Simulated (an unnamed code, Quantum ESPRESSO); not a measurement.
# C chain with one B atom in line: ballistic transmission, part 4 of 5

How well does the junction conduct in the ballistic limit? It is: C chain with one B atom in line.

Quantum ESPRESSO 7.5; plane-wave DFT, PBE, GBRV ultrasoft pseudopotentials; cross-check by the unnamed code with PAW datasets.

So far. Step 2 (Self-consistent run): The run needed 19 iterations to bring the estimated error under 1e-07 Ry; the largest force on any atom, held or free, is 2.10 eV/Å. Step 3 (Transmission with pwcond.x): At no point does T exceed the number of channels.

**5. Transmission with pwcond.x, with ewind, epsproj = [0.1, 0.1]**

Level of this step: transmission by pwcond, lead and junction from one cell; plane-wave DFT, PBE, GBRV ultrasoft pseudopotentials (Quantum ESPRESSO).

Another try, with an input changed as a hurried user might.

Input file cond.bad.in:

```
&inputcond
  outdir = './out'
  prefixt = 'scf'
  tran_file = 'cond.bad.dat'
  bdl = 0.6826666667
  bds = 2.2424266667
  ikind = 1
  ewind = 0.1
  epsproj = 0.1
  nz1 = 7
  energy0 = 2.0
  denergy = -0.1
/
1
  0.00000000 0.00000000 1.00000000
41
```

On the command line:

```sh
$ OMP_NUM_THREADS=1 mpirun -n 2 pwcond.x -in cond.bad.in > cond.bad.out
```

The log of the run:

```text
[banner, memory and clock lines left out]
Program PWCOND v.7.5 starts
[citation notice left out]

[...]
./out/scf.save/

[...]
negative rho (up, down):  9.079E-04 0.000E+00
     Reading collected, re-writing distributed wavefunctions

===== INPUT FILE containing all the regions =====

     GEOMETRY:

     lattice parameter (alat)  =      14.1729  a.u.
     the volume                =    6384.0847 (a.u.)^3
     the cross section         =     200.8724 (a.u.)^2
     l of the unit cell        =       2.2424 (alat)
     number of atoms/cell      =           13
     number of atomic types    =            2

     crystal axes: (cart. coord. in units of alat)
               a(1) = (  1.0000  0.0000  0.0000 )
               a(2) = (  0.0000  1.0000  0.0000 )
               a(3) = (  0.0000  0.0000  2.2424 )

   Cartesian axes

     site n.     atom                  positions (alat units)
          1        C      tau(  1)=(  0.5000  0.5000  2.2424  )
          2        C      tau(  2)=(  0.5000  0.5000  0.1707  )
          3        C      tau(  3)=(  0.5000  0.5000  0.3413  )
          4        C      tau(  4)=(  0.5000  0.5000  0.5120  )
          5        C      tau(  5)=(  0.5000  0.5000  0.6827  )
          6        C      tau(  6)=(  0.5000  0.5000  0.8533  )
          7        B      tau(  7)=(  0.5000  0.5000  1.0359  )
          8        C      tau(  8)=(  0.5000  0.5000  1.2184  )
          9        C      tau(  9)=(  0.5000  0.5000  1.3891  )
         10        C      tau( 10)=(  0.5000  0.5000  1.5598  )
         11        C      tau( 11)=(  0.5000  0.5000  1.7304  )
         12        C      tau( 12)=(  0.5000  0.5000  1.9011  )
         13        C      tau( 13)=(  0.5000  0.5000  2.0718  )

     nr1s                      =           54
     nr2s                      =           54
     nr3s                      =          120
     nr1sx                     =           54
     nr2sx                     =           54
     nr3sx                     =          120
     nr1                       =           60
     nr2                       =           60
     nr3                       =          135
     nr1x                      =           60
     nr2x                      =           60
     nr3x                      =          135

 _______________________________
  Radii of nonlocal spheres:

     type       ibeta     ang. mom.          radius (alat units)
       C          1         0                    0.0930
       C          2         0                    0.0930
       C          3         1                    0.0930
       C          4         1                    0.0930
       B          1         0                    0.0882
       B          2         0                    0.0882
       B          3         1                    0.0882
       B          4         1                    0.0882
----- General information -----

--- T calc. with identical leads (ikind=1) ---

     nrx                       =           54
     nry                       =           54
     nz1                       =            7

     energy0               =         2.0E+00
     denergy               =        -1.0E-01
     nenergy               =         41
     ecut2d                =         3.4E+01
     ewind                 =         1.0E-01
     epsproj               =         1.0E-01

     number of k_|| points=    1
                       cryst. coord.
        k(    1) = (   0.0000000   0.0000000), wk =   1.0000000
----- Information about left/right lead -----

     nocros                   =            8
     noins                    =           24
     norb                     =           40
     norbf                    =           80
     nrz                      =           37

      iorb      type   ibeta   ang. mom.   m       position (alat)
        1        1       1        0        1   taunew(   1)=(  0.5000  0.5000  0.0000)
        2        1       2        0        1   taunew(   2)=(  0.5000  0.5000  0.0000)
[...]
40        1       4        1        3   taunew(  40)=(  0.5000  0.5000  0.6827)
    k slab    z(k)  z(k+1)     crossing(iorb=1,norb)
    1   0.0000 0.0185 0.0185   1111111100000000000000000000000000000000
    2   0.0185 0.0369 0.0185   1111111100000000000000000000000000000000
[...]
37   0.6642 0.6827 0.0185   0000000000000000000000000000000011111111
----- Information about scattering region -----

     noins                    =           64
     norb                     =           80
     norbf                    =           80
     nrz                      =           83

      iorb      type   ibeta   ang. mom.   m       position (alat)
        1        1       1        0        1   taunew(   1)=(  0.5000  0.5000 -0.0000)
        2        1       2        0        1   taunew(   2)=(  0.5000  0.5000 -0.0000)
[...]
80        1       4        1        3   taunew(  80)=(  0.5000  0.5000  1.5598)
    k slab    z(k)  z(k+1)     crossing(iorb=1,norb)
    1   0.0000 0.0188 0.0188   11111111000000000000000000000000000000000000000000000000000000000000000000000000
    2   0.0188 0.0376 0.0188   11111111000000000000000000000000000000000000000000000000000000000000000000000000
[...]
83   1.5410 1.5598 0.0188   00000000000000000000000000000000000000000000000000000000000000000000000011111111
 ngper, shell number =          545          70
 ngper, n2d =          545           6
---  E-Ef =    2.0000000  k =    0.0000000   0.0000000
---  ie =          1  ik =          1
 Nchannels of the left tip =            2
 Right moving states:
   k1(2pi/a)   k2(2pi/a)   E-Ef (eV)
   0.1550124   0.0000042   2.0000000
   0.1550124   0.0000042   2.0000000
 Left moving states:
   k1(2pi/a)   k2(2pi/a)   E-Ef (eV)
  -0.1550124   0.0000042   2.0000000
  -0.1550124   0.0000042   2.0000000

 to transmit
 Band j to band i transmissions and reflections:
    j         i     |T_ij|^2    |R_ij|^2

    1 -->     1     0.90507     0.08450
    1 -->     2     0.00000     0.01042
   Total T_j, R_j =    0.90507  0.09493

    2 -->     1     0.00000     0.01042
    2 -->     2     0.90507     0.08450
   Total T_j, R_j =    0.90507  0.09493

E-Ef(ev), T(x2 spins) =    2.0000000   3.6202949
---  E-Ef =    1.9000000  k =    0.0000000   0.0000000
---  ie =          2  ik =          1
 Nchannels of the left tip =            2
 Right moving states:
   k1(2pi/a)   k2(2pi/a)   E-Ef (eV)
   0.1465670   0.0000042   1.9000000
   0.1465670   0.0000042   1.9000000
 Left moving states:
   k1(2pi/a)   k2(2pi/a)   E-Ef (eV)
  -0.1465670   0.0000042   1.9000000
  -0.1465670   0.0000042   1.9000000

 to transmit
 Band j to band i transmissions and reflections:
    j         i     |T_ij|^2    |R_ij|^2

    1 -->     1     0.90320     0.08700
    1 -->     2     0.00000     0.00980
   Total T_j, R_j =    0.90320  0.09680

    2 -->     1     0.00000     0.00980
    2 -->     2     0.90320     0.08700
   Total T_j, R_j =    0.90320  0.09680

E-Ef(ev), T(x2 spins) =    1.9000000   3.6128046
---  E-Ef =    1.8000000  k =    0.0000000   0.0000000
---  ie =          3  ik =          1
 Nchannels of the left tip =            2
 Right moving states:
   k1(2pi/a)   k2(2pi/a)   E-Ef (eV)
   0.1380702   0.0000042   1.8000000
   0.1380702   0.0000042   1.8000000
 Left moving states:
   k1(2pi/a)   k2(2pi/a)   E-Ef (eV)
  -0.1380702   0.0000042   1.8000000
  -0.1380702   0.0000042   1.8000000

 to transmit
 Band j to band i transmissions and reflections:
    j         i     |T_ij|^2    |R_ij|^2

    1 -->     1     0.90124     0.08962
    1 -->     2     0.00000     0.00914
   Total T_j, R_j =    0.90124  0.09876

    2 -->     1     0.00000     0.00914
    2 -->     2     0.90124     0.08962
   Total T_j, R_j =    0.90124  0.09876

E-Ef(ev), T(x2 spins) =    1.8000000   3.6049453
[... further energies and points left out ...]
---  E-Ef =   -1.8000000  k =    0.0000000   0.0000000
---  ie =         39  ik =          1
 Nchannels of the left tip =            2
 Right moving states:
   k1(2pi/a)   k2(2pi/a)   E-Ef (eV)
  -0.2190071   0.0000039  -1.8000000
  -0.2190071   0.0000039  -1.8000000
 Left moving states:
   k1(2pi/a)   k2(2pi/a)   E-Ef (eV)
   0.2190071   0.0000039  -1.8000000
   0.2190071   0.0000039  -1.8000000

 to transmit
 Band j to band i transmissions and reflections:
    j         i     |T_ij|^2    |R_ij|^2

    1 -->     1     0.61460     0.34778
    1 -->     2     0.00000     0.03762
   Total T_j, R_j =    0.61460  0.38540

    2 -->     1     0.00000     0.03762
    2 -->     2     0.61460     0.34778
   Total T_j, R_j =    0.61460  0.38540

E-Ef(ev), T(x2 spins) =   -1.8000000   2.4584058
---  E-Ef =   -1.9000000  k =    0.0000000   0.0000000
---  ie =         40  ik =          1
 Nchannels of the left tip =            2
 Right moving states:
   k1(2pi/a)   k2(2pi/a)   E-Ef (eV)
  -0.2310989   0.0000039  -1.9000000
  -0.2310989   0.0000039  -1.9000000
 Left moving states:
   k1(2pi/a)   k2(2pi/a)   E-Ef (eV)
   0.2310989   0.0000039  -1.9000000
   0.2310989   0.0000039  -1.9000000

 to transmit
 Band j to band i transmissions and reflections:
    j         i     |T_ij|^2    |R_ij|^2

    1 -->     1     0.59880     0.35993
    1 -->     2     0.00000     0.04126
   Total T_j, R_j =    0.59880  0.40120

    2 -->     1     0.00000     0.04126
    2 -->     2     0.59880     0.35993
   Total T_j, R_j =    0.59880  0.40120

E-Ef(ev), T(x2 spins) =   -1.9000000   2.3952122
---  E-Ef =   -2.0000000  k =    0.0000000   0.0000000
---  ie =         41  ik =          1
 Nchannels of the left tip =            2
 Right moving states:
   k1(2pi/a)   k2(2pi/a)   E-Ef (eV)
  -0.2433755   0.0000038  -2.0000000
  -0.2433755   0.0000038  -2.0000000
 Left moving states:
   k1(2pi/a)   k2(2pi/a)   E-Ef (eV)
   0.2433755   0.0000038  -2.0000000
   0.2433755   0.0000038  -2.0000000

 to transmit
 Band j to band i transmissions and reflections:
    j         i     |T_ij|^2    |R_ij|^2

    1 -->     1     0.58240     0.37254
    1 -->     2     0.00000     0.04506
   Total T_j, R_j =    0.58240  0.41760

    2 -->     1     0.00000     0.04506
    2 -->     2     0.58240     0.37254
   Total T_j, R_j =    0.58240  0.41760

E-Ef(ev), T(x2 spins) =   -2.0000000   2.3295934
   T_tot     2.00000      0.36203E+01
   T_tot     1.90000      0.36128E+01
   T_tot     1.80000      0.36049E+01
   T_tot     1.70000      0.35966E+01
   T_tot     1.60000      0.35876E+01
   T_tot     1.50000      0.35779E+01
   T_tot     1.40000      0.35671E+01
   T_tot     1.30000      0.35552E+01
   T_tot     1.20000      0.35417E+01
   T_tot     1.10000      0.35264E+01
   T_tot     1.00000      0.35086E+01
   T_tot     0.90000      0.34878E+01
   T_tot     0.80000      0.34627E+01
   T_tot     0.70000      0.34311E+01
   T_tot     0.60000      0.33884E+01
   T_tot     0.50000      0.33216E+01
   T_tot     0.40000      0.31750E+01
   T_tot     0.30000      0.19626E+01
   T_tot     0.20000      0.36955E+01
   T_tot     0.10000      0.35289E+01
   T_tot    -0.00000      0.34410E+01
   T_tot    -0.10000      0.33789E+01
   T_tot    -0.20000      0.33256E+01
   T_tot    -0.30000      0.32756E+01
   T_tot    -0.40000      0.32265E+01
   T_tot    -0.50000      0.31773E+01
   T_tot    -0.60000      0.31273E+01
   T_tot    -0.70000      0.30765E+01
   T_tot    -0.80000      0.30247E+01
   T_tot    -0.90000      0.29719E+01
   T_tot    -1.00000      0.29182E+01
   T_tot    -1.10000      0.28636E+01
   T_tot    -1.20000      0.28083E+01
   T_tot    -1.30000      0.27523E+01
   T_tot    -1.40000      0.26955E+01
   T_tot    -1.50000      0.26379E+01
   T_tot    -1.60000      0.25794E+01
   T_tot    -1.70000      0.25197E+01
   T_tot    -1.80000      0.24584E+01
   T_tot    -1.90000      0.23952E+01
   T_tot    -2.00000      0.23296E+01

[...]
```

Hardware: 2 MPI ranks of Arm Neoverse N1, shared host.

Beside the run it was changed from:

```
                                  quantity  this run  unchanged run  difference
 transmission at the Fermi level, one spin     1.721          1.751      -0.030
lead channels at the Fermi level, one spin         2              2           0
```

Over all energies T moves by up to 1.2, at 0.2 eV.

The physical values in this table move by up to 1.7 %.

(Continued in part 5 of 5.)

[Logs are printed without paths, hosts, clocks, repeated set-up lines and the standing remarks that a program may print on its own settings, such as how far it seeks lower states.]

[Hosts, paths, dates, database ids (printed as entryN), source tags and the programs' standing remarks are cut or masked in the printed files.]

[Maps of the electrostatic potential energy from the unnamed code leave out the sawtooth potential of an applied field or a dipole correction, so their vacuum need not be flat; planar profiles and work functions include it.]
